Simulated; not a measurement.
# Zr3PdSe4: a bulk modulus from differences

The structure comes from a proposed guess, relaxed at this level; another structure or a mixture of phases may lie lower.

All numbers below come from an electronic-structure code, DFT PBE, scalar-relativistic, plane waves, PAW. Plane waves to 420 eV, a 6×6×8 mesh through Γ for the 8-atom cell and 0.10 eV Gaussian smearing; no spin polarisation.

```cif
data_structure
_symmetry_space_group_name_H-M 'P 1'
_symmetry_Int_Tables_number 1
_cell_length_a 7.1626
_cell_length_b 7.1626
_cell_length_c 3.6513
_cell_angle_alpha 90.000
_cell_angle_beta 90.000
_cell_angle_gamma 120.000
_cell_volume 162.22
loop_
_atom_site_label
_atom_site_type_symbol
_atom_site_fract_x
_atom_site_fract_y
_atom_site_fract_z
_atom_site_occupancy
Zr1 Zr 0.01929 0.50964 0.00000 1
Zr2 Zr 0.49036 0.98071 0.00000 1
Zr3 Zr 0.49036 0.50964 0.00000 1
Pd1 Pd 0.00000 0.00000 0.00000 1
Se1 Se 0.16631 0.83369 0.50000 1
Se2 Se 0.16631 0.33261 0.50000 1
Se3 Se 0.66667 0.33333 0.50000 1
Se4 Se 0.66739 0.83369 0.50000 1
```

The cell was set to several volumes, with shape and atoms relaxed at each where symmetry leaves them free. Pressure is positive in compression, and energies count from the lowest row. No row has a gap on its mesh.

| row | V (Å³/atom) | P (GPa) | ΔE (meV/atom) |
| --- | --- | --- | --- |
| 1 | 17.845 | 16.12 | 108.2 |
| 2 | 18.453 | ? | ? |
| 3 | 19.061 | 6.67 | 23.8 |
| 4 | 19.670 | 3.06 | 5.6 |
| 5 | 20.278 | 0.02 | 0.0 |
| 6 | 20.886 | -2.51 | 4.9 |
| 7 | 21.495 | -4.62 | 18.6 |
| 8 | 22.306 | -6.84 | 48.0 |

**Question.** Find B = −V·ΔP/ΔV from rows 4 and 6 and from rows 1 and 3, and from the two its slope B′ and its value B0 at zero pressure.

**Answer.** Rows 4 and 6 give −(19.670 + 20.886)/2 × (-2.51 − (3.06))/(20.886 − 19.670) = 92.9 GPa at a mean pressure of 0.28 GPa. Rows 1 and 3 give −(17.845 + 19.061)/2 × (6.67 − (16.12))/(19.061 − 17.845) = 143.4 GPa at a mean pressure of 11.39 GPa. So B′ = (143.4 − 92.9)/(11.39 − (0.28)) = 4.55 and B0 = 92.9 − 4.55 × (0.28) = 91.6 GPa. A third-order Birch–Murnaghan fit to all the energies gives B0 = 91.8 GPa and B′ = 5.0.

**Question.** Estimate the pressure and energy of row 2.

**Answer.** From row 5, V0 = 20.278 × (1 + (0.02)/91.6) = 20.282 Å³/atom. Murnaghan's form P = (B0/B′)·[(V0/V)^B′ − 1] gives (91.6/4.55) × [(20.282/18.453)^4.55 − 1] = 10.82 GPa; the computed pressure is 10.98 GPa, so the estimate is off by -0.16 GPa. The work of compression from row 3, with the mean of the two pressures, gives ΔE = 23.8 + (10.82 + 6.67)/2 × (19.061 − 18.453)/160.2 × 1000 = 57.0 meV/atom (1 eV/Å³ = 160.2 GPa); the computed value is 57.1 meV/atom.

All volumes keep the k mesh of the relaxed cell. A structure relaxed within its symmetry needn't be a true minimum.

Wall times with 8 atoms in the input, where recorded: PBE cell relaxation (2 runs), 24 s to 3 min each; PBE fixed-volume relaxation (6 runs), 2.6 to 4.5 min each. They ran on one thread of Arm Neoverse V2. Launch command: `dft run input.yaml --threads 1 --pin off --max-ram 2560MiB --backend cpu --events-out ev --progress --plain --runs-dir out`. Each time covers all that its run computed. The hosts were shared with other jobs. The program was a development build.
